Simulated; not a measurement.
## Surface calculation: fcc Pt (111), 5 layers

The slab is cut from the fcc crystal, the stable phase, as relaxed on PAW files (15.31 Å³/atom), with 16 Å of vacuum and a dipole correction:

```
CELL_PARAMETERS angstrom
2.78713 0.00000 0.00000
-1.39357 2.41373 0.00000
0.00000 0.00000 25.10270
ATOMIC_POSITIONS crystal
Pt 0.83333 0.16667 0.31869
Pt 0.16667 0.83333 0.40935
Pt 0.50000 0.50000 0.50000
Pt 0.83333 0.16667 0.59065
Pt 0.16667 0.83333 0.68131
```

All numbers are r²SCAN results (scalar-relativistic) from the program, with a Γ-centred 15×15×1 k mesh, Fermi–Dirac smearing of 0.1 eV, no spin polarisation. Methods: LAPW: all electrons, basis error target 1 meV/atom; PAW: frozen-core files, cutoff 500 eV.

The bulk energy comes from a cell in the slab's orientation on a 15×15×6 mesh. The surface energy is (E(slab) − N·E(bulk))/2A at zero smearing, the mean of both faces; thin slabs carry quantum-size effects.

Spin–orbit coupling is left out, which matters for the heavy atoms. The PAW files were made under PBE. The cell is 1×1, so reconstructions are forbidden, and in slabs of four or five layers the relaxations can be far larger than at a real surface.

As cut, the LAPW slab lies 1.425 eV above 5 atoms of bulk. What surface energy is that?

Over two faces of 6.73 Å² it is 105.9 meV/Å², and times 16.02 J/m² per eV/Å² that gives γ = 1.697 J/m².

What do relaxation and the other method give, and what work function comes out?



| method | γ as cut (J/m²) | γ relaxed (J/m²) | Φ as cut (eV) | Φ relaxed (eV) |
| --- | --- | --- | --- | --- |
| LAPW | 1.697 | – | 5.73 | – |
| PAW | 1.698 | 1.690 | 5.73 | 5.73 |

What changes if the images along the normal are cut off in place of the dipole correction?

LAPW then gives: no gap, work function 5.73 eV; PAW: no gap, work function 5.73 eV.

What changes if the vacuum is set to 11 Å?

LAPW then gives: no gap, work function 5.73 eV; PAW: no gap, work function 5.73 eV. The program warns that the vacuum is too thin.

A 4f core hole is made on one atom of each kind in every 1×1 cell (PAW hole dataset, neutral cell, valence without spin). What does it cost by layer?

layer 1 71.86 eV, layer 2 72.23 eV, layer 3 72.39 eV. Shifts between layers mean more than the absolute values, and a whole layer of holes screens otherwise than one hole.

Cost: 10 timed runs behind this (inputs of 3 to 5 atoms) needed 12 s to 4.4 min of wall time each (median 95 s), on 2 threads of Arm Neoverse V1. Launch command: `dft run input.yaml --threads 2 --pin off --max-ram 4096MiB --backend cpu --events-out ev --progress --plain --runs-dir out`. The hosts were shared, and the program was a development build.
